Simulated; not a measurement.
**Au started on a Si site in diamond Si, 64 atoms, charge +1**

Computed with DFT, PBEsol, PAW, plane waves.

Command:

```sh
dft run in.yaml --threads 8 --pin off --max-ram 118750MiB --runs-dir r --events-out ev --progress --plain --backend cuda --devices 0,
```

The input less its lattice and atoms:

```yaml
crystal:
  symmetry: { detect: false }
kpoints:
  mp_grid: { grid: [1, 1, 1], shift: [0.25, 0.25, 0.25] }
hamiltonian:
  xc: pbesol
total_charge: 1
scf:
  occupations: { method: fermi_dirac, width: 0.01 }
relax:
  f_tol: 0.03
  max_steps: 80
  escape_saddle: false
  adjacent_minimum: "off"
output:
  forces: true
  eigenvalues: true
  populations: true
  charged_corrections: { epsilon: 11.7 }
```

Start:

```
Si Au
1.0
    10.86558    0.00000    0.00000
     0.00000   10.86558    0.00000
     0.00000    0.00000   10.86558
Si Au
63 1
Direct
  0.99841 0.00216 0.99879
  0.99744 0.00032 0.49934
  0.99953 0.49846 0.00297
  0.00140 0.50156 0.50091
  0.50199 0.00141 0.00136
  0.50063 0.99928 0.50065
  0.50146 0.49836 0.00004
  0.12565 0.12452 0.12666
  0.12646 0.12575 0.62910
  0.12678 0.62452 0.12145
  0.12395 0.62652 0.62482
  0.62752 0.12656 0.12333
  0.62463 0.12665 0.62635
  0.62895 0.62932 0.12458
  0.62374 0.62604 0.62499
  0.24693 0.25087 0.00111
  0.24893 0.25362 0.50021
  0.25318 0.75164 0.99853
  0.25193 0.74811 0.49847
  0.75107 0.25076 0.99844
  0.75073 0.25045 0.49973
  0.75014 0.74902 0.00258
  0.74459 0.75228 0.49856
  0.37278 0.37655 0.12665
  0.37756 0.37479 0.62067
  0.37581 0.87524 0.12728
  0.37473 0.87617 0.62568
  0.87601 0.37442 0.12419
  0.87503 0.37745 0.62663
  0.87570 0.87576 0.12379
  0.87585 0.87352 0.62530
  0.25113 0.00077 0.25057
  0.24976 0.00198 0.74963
  0.24938 0.50016 0.24738
  0.25037 0.49866 0.74487
  0.75029 0.99749 0.24782
  0.74465 0.99964 0.74796
  0.74862 0.49909 0.24883
  0.75186 0.50132 0.75168
  0.37076 0.12652 0.37644
  0.37370 0.12690 0.87479
  0.37526 0.62753 0.37305
  0.37405 0.62317 0.87578
  0.87409 0.12700 0.37590
  0.87569 0.12648 0.87593
  0.87109 0.62418 0.37489
  0.87102 0.62141 0.87349
  0.99767 0.25000 0.24876
  0.00173 0.24951 0.75020
  0.00407 0.75087 0.24831
  0.99634 0.75064 0.74896
  0.49881 0.24932 0.24937
  0.49935 0.24985 0.74770
  0.49922 0.74739 0.24941
  0.49908 0.75160 0.75072
  0.12356 0.37226 0.37550
  0.12489 0.37636 0.87490
  0.12765 0.87586 0.37485
  0.12389 0.87687 0.87811
  0.62429 0.37754 0.37567
  0.62465 0.37590 0.87560
  0.62602 0.87596 0.37585
  0.62361 0.87467 0.87488
  0.49872 0.50108 0.50281
```

Steps:

```json
{"step": "start", "energy less the first (eV)": "0.000", "largest force component (eV/Å)": "1.012"}
{"step": "1", "energy less the first (eV)": "-0.763", "largest force component (eV/Å)": "0.308"}
{"step": "2", "energy less the first (eV)": "-0.823", "largest force component (eV/Å)": "0.058"}
{"step": "3", "energy less the first (eV)": "-0.825", "largest force component (eV/Å)": "0.018"}
```

A structure on the way, about -0.76 eV from the start:

```xyz
64
Lattice="10.8656 0.0000 0.0000 0.0000 10.8656 0.0000 0.0000 0.0000 10.8656" Properties=species:S:1:pos:R:3 pbc="T T T"
Si   10.8546    0.0049   10.8560
Si   10.8595    0.0075    5.4515
Si   10.8596    5.4559    0.0040
Si   10.8603    5.4421    5.4328
Si    5.4583    0.0089    0.0030
Si    5.4280    0.0035    5.4326
Si    5.4306    5.4337   10.8563
Si    1.3529    1.3551    1.3529
Si    1.3487    1.3566    6.8073
Si    1.3486    6.8013    1.3430
Si    1.3461    6.7950    6.7831
Si    6.8017    1.3591    1.3486
Si    6.7914    1.3525    6.7985
Si    6.7961    6.8086    1.3458
Si    6.8399    6.8536    6.8378
Si    2.7135    2.7256    0.0012
Si    2.6820    2.6991    5.4126
Si    2.7200    8.1495   10.8516
Si    2.7353    8.1401    5.4431
Si    8.1455    2.7245   10.8557
Si    8.1400    2.7364    5.4517
Si    8.1485    8.1539    0.0082
Si    8.1588    8.1812    5.4426
Si    4.0778    4.0841    1.3580
Si    4.0390    4.0333    6.7305
Si    4.0645    9.5080    1.3615
Si    4.0948    9.5068    6.8015
Si    9.5134    4.0686    1.3553
Si    9.5036    4.1009    6.8057
Si    9.5059    9.5137    1.3580
Si    9.5244    9.5163    6.7964
Si    2.7138    0.0025    2.7169
Si    2.7116    0.0033    8.1327
Si    2.6899    5.4218    2.6786
Si    2.7282    5.4488    8.1279
Si    8.1413   10.8570    2.7159
Si    8.1448   10.8629    8.1494
Si    8.1350    5.4528    2.7279
Si    8.1742    5.4655    8.1726
Si    4.0626    1.3523    4.0735
Si    4.0556    1.3587    9.5007
Si    4.0258    6.7683    4.0214
Si    4.0879    6.8016    9.4974
Si    9.4976    1.3670    4.0752
Si    9.5041    1.3640    9.5098
Si    9.4925    6.8001    4.0853
Si    9.5018    6.7941    9.5106
Si   10.8588    2.7159    2.7188
Si   10.8613    2.7135    8.1454
Si    0.0015    8.1502    2.7144
Si   10.8561    8.1568    8.1468
Si    5.4145    2.6892    2.6922
Si    5.4431    2.7275    8.1325
Si    5.4409    8.1353    2.7316
Si    5.4553    8.1775    8.1737
Si    1.3426    4.0773    4.0763
Si    1.3495    4.0663    9.5048
Si    1.3565    9.5098    4.0635
Si    1.3518    9.5155    9.5090
Si    6.7417    4.0438    4.0315
Si    6.7920    4.0989    9.5007
Si    6.7971    9.5113    4.0979
Si    6.7943    9.5235    9.5181
Au    5.4631    5.4802    5.4908
```

End:

```
Si Au
1.0
    10.86558    0.00000    0.00000
     0.00000   10.86558    0.00000
     0.00000    0.00000   10.86558
Si Au
63 1
Direct
  0.99943 0.00016 0.99959
  0.00017 0.00090 0.50177
  0.00017 0.50238 0.00034
  0.99931 0.50005 0.49941
  0.50158 0.00095 0.00033
  0.49922 0.00015 0.49943
  0.49924 0.50006 0.99947
  0.12414 0.12481 0.12426
  0.12413 0.12488 0.62538
  0.12436 0.62586 0.12444
  0.12346 0.62534 0.62482
  0.62518 0.12506 0.12438
  0.62472 0.12406 0.62484
  0.62469 0.62533 0.12359
  0.63231 0.63319 0.63204
  0.24914 0.24990 0.99872
  0.24634 0.24708 0.49689
  0.25026 0.74918 0.99920
  0.25211 0.74820 0.50228
  0.74847 0.25103 0.99917
  0.74742 0.25281 0.50224
  0.75047 0.75120 0.00014
  0.75283 0.75359 0.50307
  0.37418 0.37476 0.12302
  0.36983 0.37035 0.61804
  0.37405 0.87430 0.12489
  0.37720 0.87457 0.62575
  0.87366 0.37470 0.12494
  0.87391 0.37781 0.62570
  0.87489 0.87546 0.12565
  0.87699 0.87758 0.62612
  0.24907 0.99905 0.24919
  0.25020 0.99979 0.74871
  0.24676 0.49754 0.24691
  0.25223 0.50252 0.74728
  0.74858 0.99988 0.25028
  0.75048 0.00056 0.75060
  0.74728 0.50262 0.25236
  0.75257 0.50385 0.75260
  0.37391 0.12339 0.37411
  0.37395 0.12553 0.87381
  0.36983 0.61939 0.37016
  0.37707 0.62615 0.87378
  0.87364 0.12549 0.37417
  0.87471 0.12612 0.87492
  0.87380 0.62623 0.37718
  0.87682 0.62664 0.87701
  0.99850 0.24977 0.24925
  0.99912 0.25092 0.74880
  0.99919 0.74918 0.25039
  0.00001 0.75105 0.75063
  0.49687 0.24729 0.24693
  0.50191 0.25278 0.74739
  0.50207 0.74804 0.25234
  0.50315 0.75334 0.75280
  0.12271 0.37479 0.37417
  0.12482 0.37478 0.87382
  0.12473 0.87438 0.37420
  0.12543 0.87547 0.87493
  0.61837 0.37054 0.37027
  0.62540 0.37790 0.87378
  0.62548 0.87469 0.37720
  0.62593 0.87761 0.87708
  0.50636 0.50708 0.50684
```

The run converged.

Time: 4.4 s of wall time on one NVIDIA GB300 with 8 processor threads, on a host shared with other runs; peak host memory 1.9 GiB.

Q: How much energy did the relaxation gain, and which atom moved most?

A: 0.82 eV in 3 steps, from a start with small random displacements; atom 15 (Si) moved 0.14 Å, the median atom 0.04 Å (drift of the whole cell removed).

The one k point has no symmetry partners, which can distort the end along one axis.
